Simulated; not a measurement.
# CoO (P-6m2): a series of runs

Runs on CoO. Level: PBE. Tasks: single point.

Everything below comes from runs of the program. Logs are shortened: lines on timing, memory, paths and dates and some standing lists are left out, and cuts for length are marked.

**1. Starting point**

Symmetry: P-6m2, No. 187, hexagonal system. The conventional cell has a = 2.828 Å, b = 2.828 Å, c = 2.722 Å, α = 90.00°, β = 90.00°, γ = 120.00°. Co (site symmetry -6m2) has 6 O at 2.13 Å as nearest neighbours. O (site symmetry -6m2) is surrounded by 6 Co at 2.13 Å.

The cell was built by a generator and needn't be a form met in nature.

**2. Single point, PBE**

File input.yaml:

```yaml
crystal:
  lattice:
    - [2.82845, 0.0, 0.0]
    - [-1.41423, 2.44951, 0.0]
    - [0.0, 0.0, 2.72172]
  atoms:
    - { symbol: Co, position: [0.0, 0.0, 0.5] }
    - { symbol: O, position: [0.66667, 0.33333, 0.0] }
hamiltonian:
  xc: pbe
  pseudopotentials: { kind: paw }
kpoints:
  mp_grid: { grid: [11, 11, 10] }
scf:
  occupations: { method: fermi_dirac, width: 0.05 }
output:
  forces: true
  stress: true
  eigenvalues: true
  write_density: true
  write_potential: true
  elf: true
  volumetric_format: npy
```

Potentials or basis: built-in PAW.

Launch:

```console
$ dft run input.yaml --threads 2 --pin off --max-ram 5632MiB --backend cpu --events-out ev --progress --plain --runs-dir out
```

The program printed:

```text
Warning: the atoms were moved onto the symmetric positions of the space group found under crystal.symmetry.tolerance 1.0e-5 (fractional; no operation is sought that the atoms, as they stand in a round, miss by more than twice it, and no atom is moved by as much as it), and the run uses the moved positions. Before a round's move an operation carried an atom to 1.41e-5 Å from where it should land, the largest such distance. Atom 1 (counting from 0) moved farthest, by 1.63e-5 Å; the longest move in fractions of the cell, of whichever atom, is 0.47 of the tolerance, in 1 round. To run the atoms as typed, lower crystal.symmetry.tolerance until the operations that they miss are no longer found, or set crystal.symmetry.detect: false (a key that needs symmetry detection or time reversal refuses this as the deck is read). The positions used, in the order of the run's atom list: position: [5.5510939473021013e-17, -1.8503646491007004e-17, 0.5]; position: [0.6666666666666667, 0.3333333333333333, 0.0]; The lattice was moved too: crystal.lattice keeps the space group found at crystal.symmetry.tolerance 1.0e-5 only nearly: the operation that it misses by the most changes a squared length by the fraction 4.08e-6. The run uses the lattice that is a stretch of the typed one, with no rotation, onto the one that keeps every operation to a double's rounding (on a very oblique basis the stretch itself rounds by more); the deck's lattice vector that moved farthest moved by 2.90e-6 Å. To run the lattice as typed, set crystal.symmetry.tolerance under 1.72e-6, the least fraction by which an operation that the lattice misses changes a squared length (the same key also sets how far an atom may lie from its image, so lowering it can lose operations that the atoms keep only within it), or set crystal.symmetry.detect: false, as for the atoms. crystal.lattice made exact, in Å and degrees: [[2.8284502578841653, 2.886751346032116e-6, 0.0], [-1.4142276289420825, 2.449508333292661, 0.0], [0.0, 0.0, 2.72172]]. Pasted over the deck's crystal.lattice, beside positions in fractional coordinates, it runs the same cell (given as lengths and angles, that cell in the form's own orientation, a rigid turn of the misfit's size from the one run here, for which a checkpoint.post_process_only pass over this run's state can be refused: where this run relaxes nothing, give such a pass this deck's own crystal.lattice, as typed; behind a relaxation, as crystal.lattice, the state's own cell, identity.cell in its checkpoint.json), and a matrix so pasted ends this notice, except on a very skew basis of the lattice, where the rounding of the pasted numbers themselves can read as a misfit: the cell is then moved again, and that move is told again. The lattice as run is in this notice's lattice.as_run_ang field (Run.prep()["deck_notices"] in Python, the deck_notice line of an events file, deck_notices of dft run --dry-run=json, or deck_notices in record.json in the deck's checkpoint.write directory).
Warning: RAYON_NUM_THREADS=2 ignored (pool sized by the plan → 2); use --threads N
Engine: dft, aarch64-unknown-linux-gnu
Pseudopotentials: kind: paw
Pseudopotential: Co, paw, valence charge 17, recommended cutoff 420 eV (normal), Co.paw
Pseudopotential: O, paw, valence charge 6, recommended cutoff 420 eV (normal), O.paw
Functional definition: PBE
  parameter kappa = 0.804
  parameter beta = 0.06672455060314922
  exchange = pbe_x(kappa = kappa, mu = beta*pi^2/3)
  correlation = pbe_c(beta = beta)
Crystal: 2 atoms, lattice volume = 18.857 Å³
Basis set: ecut = 420 eV, 381 PW (Γ), exchange–correlation on 40×40×40 points (8 copies of the dense FFT grid, shifted against one another)
Bands: 16, of which v1, the nominal top of the filled ones, is band 12 counted from 1 (11 counted from 0)
Symmetry: 12 space group operations
Space group: P-6m2 (ITA 187), of the structure as read, at distance tolerance 2.7e-5 Å
k-points: 96 of 1210 (time reversal used)
Non-local potential: Co, projectors of the file, l = 0: 3, l = 1: 2, l = 2: 3, l = 3: 1
Non-local potential: O, projectors of the file, l = 0: 2, l = 1: 2, l = 2: 1
PAW form: soft (Blöchl's): semilocal exchange-correlation on the pseudo side does not see the compensation charge
PAW one-centre angular grid: Co, 590 points (default); XC on 64 Gauss nodes
PAW one-centre angular grid: O, 110 points (default); XC on 64 Gauss nodes
Initial density: superposition of atomic densities (neutral atoms: chi_scale 0, normalization atom), corrected by the library's trained network
Initial wavefunctions: pseudopotential atomic-orbital guess
Functional: x = pbe(κ = 0.804, μ = 0.2195149727645171), c = pbe(β = 0.06672455060314922)
SCF iter   1: F=—  HF=-5691.412174 eV  |F-HF|=—  |Δ(HF+E_count)|=         —  Δρ=2.47e-2  dr2=3.43e-2  ethr=1.77e-3  ⟨swp⟩=5.1  Hψ=6578  notcnv=0
preconditioner: auto → none  [metal: Δε(μ)=0.021 eV  Ē_g=12.232 eV  σ=0.050 eV  W_gap=0.10  n_scr=8 (ndim 8)  ℏωp=33.1 eV  f_vac=0.000  D(μ)=4.84/eV (n_scr^D=94)  sad-step TF]
SCF iter   2: F=—  HF=-5691.404876 eV  |F-HF|=—  |Δ(HF+E_count)|=   7.30e-3  Δρ=6.94e-3  dr2=3.76e-3  ethr=1.49e-4  ⟨swp⟩=1.9  Hψ=2555  notcnv=0
SCF iter   3: F=—  HF=-5691.404135 eV  |F-HF|=—  |Δ(HF+E_count)|=   7.40e-4  Δρ=2.85e-3  dr2=9.79e-4  ethr=1.64e-5  ⟨swp⟩=1.0  Hψ=1536  notcnv=0
SCF iter   4: F=—  HF=-5691.404094 eV  |F-HF|=—  |Δ(HF+E_count)|=   4.12e-5  Δρ=5.92e-4  dr2=3.74e-5  ethr=4.26e-6  ⟨swp⟩=1.0  Hψ=1536  notcnv=0
SCF iter   5: F=—  HF=-5691.404097 eV  |F-HF|=—  |Δ(HF+E_count)|=   3.33e-6  Δρ=1.23e-4  dr2=1.33e-6  ethr=1.63e-7  ⟨swp⟩=2.6  Hψ=2261  notcnv=0
SCF iter   6: F=-5691.404098 eV  HF=-5691.404098 eV  |F-HF|=3.65e-9  |Δ(HF+E_count)|=   1.61e-7  Δρ=1.12e-5  dr2=7.71e-9  ethr=4.35e-10  ⟨swp⟩=6.4  Hψ=10091  notcnv=0
the search or the solves at the SCF's close seem to have found levels that the self-consistency loop had missed (the run counts 1). By its estimate they hold under 1e-12 electrons; where the run keeps them, the occupations were computed again with them
SCF 1 converged in 6 iterations: F = -5691.404098 eV  dr2 = 7.71e-9
SCF converged after 6 iterations
Free energy (F): -5691.404098 eV
Harris-Foulkes:  -5691.404098 eV  (|F-HF|=3.65e-9)
Internal energy: -5691.363428 eV  (E = F + TS)
E sigma→0 (E₀):  -5691.383763 eV
Entropy (-TS):   -0.040669 eV (-20.335 meV/atom)
Fermi energy:    14.040750 eV
--- Per-component energies (eV) ---
  E_band       = -293.729882
  E_kinetic    = 619.379026
  E_local      = -3426.276472  (includes V_loc(G=0)·N_el)
  E_nonlocal   = 512.827268
  E_hartree    = 1411.740380
  E_xc         = -229.089800
  E_vxc        = -294.469438  (∫ρ·V_xc dr)
  E_paw        = -1675.847201  (= ΣΔE_a)
  E_vpaw       = -528.675450  (= ΣTr[D̂ρ^β])
  E_aug_tail   = 0.002262  (compensation charges beyond the density's cutoff)
  E_ewald      = -2904.098891
  E_smearing   = -0.040669  (= −TS)
  E_closure    = 0.000000  (closes the sum)
  Σ components = -5691.404098   (vs F -5691.404098, Δ=0.00e0)
--- Forces (eV/Å), atoms counted from 1 ---
  atom   1  Co    -0.00000000     0.00000000    -0.00000000
  atom   2  O     -0.00000000    -0.00000000     0.00000000
  max |Σ_I F_I| component: 1.53e-16 eV/Å
--- Stress (GPa, compression-positive) ---
      -11.642570       0.000000      -0.000000
        0.000000     -11.642570      -0.000000
       -0.000000      -0.000000     -13.399013
  P = ⅓ Tr σ = -12.2281 GPa (-122.281 kbar)
--- Band table (eV; the first three rows and the last of 96) ---
  k-point 0: bands = ["-80.7465", "-44.1303", "-43.9865", "-43.9865", "-6.4864", "9.7420", "9.7420", "10.3367", "11.2871", "13.4904", "13.4904", "14.2519", "14.2519", "15.1619", "29.1717", "30.6461"]
  k-point 1: bands = ["-80.7460", "-44.1371", "-43.9859", "-43.9859", "-6.4004", "9.4348", "9.7913", "9.7913", "11.8075", "13.3211", "13.3211", "14.3325", "14.3325", "15.6420", "28.6487", "30.8958"]
  k-point 2: bands = ["-80.7444", "-44.1548", "-43.9844", "-43.9844", "-6.1649", "8.0350", "9.9209", "9.9209", "12.4277", "13.0184", "13.0184", "14.4006", "14.4006", "16.7462", "27.1447", "31.6354"]
  k-point 95: bands = ["-80.7332", "-44.1893", "-44.0306", "-44.0183", "-4.7003", "7.2382", "7.3528", "8.7606", "12.6686", "13.5559", "13.8967", "14.5824", "15.4188", "20.3791", "23.0076", "26.3691"]
```

rho_z.tsv:

```text
# z_ang	rho[e/angstrom^3]
# format = dft-planar-average/11
# lattice	2.828450258	0.000002887	0.000000000
# lattice	-1.414227629	2.449508333	0.000000000
# lattice	0.000000000	0.000000000	2.721720000
# sites	2
# site	27	0.000000000	-0.000000000	1.360860000
# site	8	1.414224296	0.816504702	0.000000000
0.000000	1.030921e0
0.136086	9.728584e-1
0.272172	8.215868e-1
0.408258	6.408175e-1
0.544344	5.142049e-1
0.680430	5.101532e-1
[... 12 lines left out ...]
2.449548	8.215868e-1
2.585634	9.728584e-1
```

v_z.tsv:

```text
# z_ang	v_es[eV]	v_tot[eV]
# format = dft-planar-average/11
# xc	pbe
# density_cutoff_ev	1680
# datasets	Co=:simpson_from_first_knot:soft	O=:simpson_from_first_knot:soft
# lattice	2.828450258	0.000002887	0.000000000
# lattice	-1.414227629	2.449508333	0.000000000
# lattice	0.000000000	0.000000000	2.721720000
# sites	2
# site	27	0.000000000	-0.000000000	1.360860000
# site	8	1.414224296	0.816504702	0.000000000
0.000000	7.162341e0	-5.460077e0
0.136086	7.525476e0	-4.987261e0
0.272172	8.481015e0	-3.727626e0
0.408258	9.508697e0	-2.351746e0
0.544344	9.972133e0	-1.618594e0
0.680430	9.078862e0	-2.450478e0
[... 12 lines left out ...]
2.449548	8.481015e0	-3.727626e0
2.585634	7.525476e0	-4.987261e0
```

It took 2.2 s on 2 threads of Arm Neoverse V1, shared host; peak memory 0.31 GiB.

What came out:

```yaml
Free_energy: -5691.4041 eV
Pressure: -12.2 GPa
Band_gap_on_the_k_mesh: none (metal or under the smearing width)
```

Levels at points of the mesh, in eV from the Fermi level:
```csv
k point,band 8,band 9,band 10,band 11,band 12,band 13,band 14,band 15,band 16
"(0.00, 0.00, 0.00)",-3.70,-2.75,-0.55,-0.55,0.21,0.21,1.12,15.13,16.61
"(0.00, 0.00, -0.50)",-3.81,-1.36,-1.36,-0.40,0.09,0.09,7.20,7.21,21.99
```

Caveat: the pressure holds a Pulay correction of +0.7 GPa for the finite cutoff; an odd number of electrons without spin polarisation forces a metal; a magnetic or distorted state may lie lower; the run has no spin polarisation; semilocal functionals often make such compounds metallic where correlation or magnetic order opens a gap, which also shifts bond lengths. With open d or f shells a metallic result of PBE can be an artefact of self-interaction; +U or a hybrid may open a gap.

**3. Single point, PBE, collinear spin, ferromagnetic start**

File input.yaml:

```yaml
crystal:
  lattice:
    - [2.82845, 0.0, 0.0]
    - [-1.41423, 2.44951, 0.0]
    - [0.0, 0.0, 2.72172]
  atoms:
    - { symbol: Co, position: [0.0, 0.0, 0.5], spin: 2.0 }
    - { symbol: O, position: [0.66667, 0.33333, 0.0] }
hamiltonian:
  xc: pbe
  pseudopotentials: { kind: paw }
magnetization:
  spin_polarized: true
kpoints:
  mp_grid: { grid: [11, 11, 10] }
scf:
  occupations: { method: fermi_dirac, width: 0.05 }
output:
  forces: true
  stress: true
  eigenvalues: true
```

Potentials or basis: built-in PAW.

Launch:

```console
$ dft run input.yaml --threads 2 --pin off --max-ram 5632MiB --backend cpu --events-out ev --progress --plain --runs-dir out
```

The program printed:

```text
Warning: the atoms were moved onto the symmetric positions of the space group found under crystal.symmetry.tolerance 1.0e-5 (fractional; no operation is sought that the atoms, as they stand in a round, miss by more than twice it, and no atom is moved by as much as it), and the run uses the moved positions. Before a round's move an operation carried an atom to 1.41e-5 Å from where it should land, the largest such distance. Atom 1 (counting from 0) moved farthest, by 1.63e-5 Å; the longest move in fractions of the cell, of whichever atom, is 0.47 of the tolerance, in 1 round. To run the atoms as typed, lower crystal.symmetry.tolerance until the operations that they miss are no longer found, or set crystal.symmetry.detect: false (a key that needs symmetry detection or time reversal refuses this as the deck is read). The positions used, in the order of the run's atom list: position: [5.5510939473021013e-17, -1.8503646491007004e-17, 0.5]; position: [0.6666666666666667, 0.3333333333333333, 0.0]; The lattice was moved too: crystal.lattice keeps the space group found at crystal.symmetry.tolerance 1.0e-5 only nearly: the operation that it misses by the most changes a squared length by the fraction 4.08e-6. The run uses the lattice that is a stretch of the typed one, with no rotation, onto the one that keeps every operation to a double's rounding (on a very oblique basis the stretch itself rounds by more); the deck's lattice vector that moved farthest moved by 2.90e-6 Å. To run the lattice as typed, set crystal.symmetry.tolerance under 1.72e-6, the least fraction by which an operation that the lattice misses changes a squared length (the same key also sets how far an atom may lie from its image, so lowering it can lose operations that the atoms keep only within it), or set crystal.symmetry.detect: false, as for the atoms. crystal.lattice made exact, in Å and degrees: [[2.8284502578841653, 2.886751346032116e-6, 0.0], [-1.4142276289420825, 2.449508333292661, 0.0], [0.0, 0.0, 2.72172]]. Pasted over the deck's crystal.lattice, beside positions in fractional coordinates, it runs the same cell (given as lengths and angles, that cell in the form's own orientation, a rigid turn of the misfit's size from the one run here, for which a checkpoint.post_process_only pass over this run's state can be refused: where this run relaxes nothing, give such a pass this deck's own crystal.lattice, as typed; behind a relaxation, as crystal.lattice, the state's own cell, identity.cell in its checkpoint.json), and a matrix so pasted ends this notice, except on a very skew basis of the lattice, where the rounding of the pasted numbers themselves can read as a misfit: the cell is then moved again, and that move is told again. The lattice as run is in this notice's lattice.as_run_ang field (Run.prep()["deck_notices"] in Python, the deck_notice line of an events file, deck_notices of dft run --dry-run=json, or deck_notices in record.json in the deck's checkpoint.write directory).
Warning: RAYON_NUM_THREADS=2 ignored (pool sized by the plan → 2); use --threads N
[... 74 lines left out ...]
       -0.000000       0.100848       0.000000
       -0.000000       0.000000       0.001047
  P = ⅓ Tr σ = 0.0676 GPa (0.676 kbar)
--- Band table (eV; the first three rows and the last of 192) ---
  k-point 0 ↑: bands = ["-82.8556", "-46.2933", "-45.9954", "-45.9954", "-6.2375", "9.3225", "9.3225", "9.9557", "10.6279", "11.4103", "11.4103", "13.3117", "13.3117", "14.9649", "28.9321", "30.3388", "30.3388"]
  k-point 1 ↑: bands = ["-82.8551", "-46.2995", "-45.9949", "-45.9949", "-6.1491", "9.2776", "9.3674", "9.3674", "10.8369", "11.3229", "11.3229", "13.3268", "13.3268", "15.5086", "28.3932", "30.5820", "30.5820"]
  k-point 2 ↑: bands = ["-82.8536", "-46.3155", "-45.9935", "-45.9935", "-5.9063", "7.9970", "9.4775", "9.4775", "11.1418", "11.1418", "11.2057", "13.3250", "13.3250", "16.6782", "26.8977", "31.3036", "31.3036"]
  k-point 95 ↓: bands = ["-79.7682", "-43.1765", "-43.1227", "-43.1097", "-3.6509", "7.9356", "8.1810", "9.5998", "13.2467", "14.4446", "14.7244", "15.4152", "16.6792", "20.5301", "23.2868", "26.8841", "28.8163"]
```

Run time: 6.5 s. Hardware: 2 threads of Arm Neoverse V1, shared host; peak memory 0.34 GiB.

Results:

```
Free energy            : -5691.9970 eV
Pressure               : 0.1 GPa
Band gap on the k mesh : none (metal or under the smearing width)
Net moment             : 3.00 μB per cell
Absolute moment        : 3.05 μB per cell
Site moments           : Co +2.50; O +0.42 μB
```

Caveat: the pressure holds a Pulay correction of +0.7 GPa for the finite cutoff; a cell with one magnetic atom can't hold antiferromagnetic order, which such compounds often take; semilocal functionals often make such compounds metallic where correlation or magnetic order opens a gap, which also shifts bond lengths.
